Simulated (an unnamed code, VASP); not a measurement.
## GaSb: VASP beside the unnamed code

```xyz
2
Lattice="0.0242 3.0186 2.9944 3.0186 0.0242 2.9944 3.0428 3.0428 0.0000" Properties=species:S:1:pos:R:3 pbc="T T T"
Ga    0.0000    0.0000    0.0074
Sb    1.5214    1.5214    1.4897
```

Alike in both runs: task single point; functional LDA; k mesh 10 × 10 × 10; occupations gaussian, width 0.01 eV; no spin polarisation.

```csv
,VASP,unnamed code
version,VASP 6.6.1,unnamed code
potentials or method,"VASP PAW LDA potentials, release 64 (Ga_d, Sb)","scalar-relativistic, plane waves, PAW"
plane-wave cutoff (eV),520,420
valence electrons in the cell,18,28
```

|  | VASP | unnamed code | unnamed code less VASP |
| --- | --- | --- | --- |
| gap on the k mesh at the Fermi level (eV) | 0.17 | 0.12 | -0.052 |
| least direct gap on the mesh (eV) | 0.17 | 0.12 | -0.052 |

The two sets of potentials don't hold the same shells in valence.

Caveats: spin-orbit coupling is left out, which moves the levels of the heavy elements. A k mesh can miss the band edges.

How long it took:

- unnamed code: 2.9 s of wall time on 4 threads of an Intel Xeon 6975P-C (Granite Rapids), started by `dft run input.yaml --threads 4 --pin off --max-ram 8192MiB --backend cpu --events-out ev --progress --plain --runs-dir out`.

Each time is that of a single run on a shared host, so it is rough. A time includes anything else that the run computed. The unnamed code was a development build.
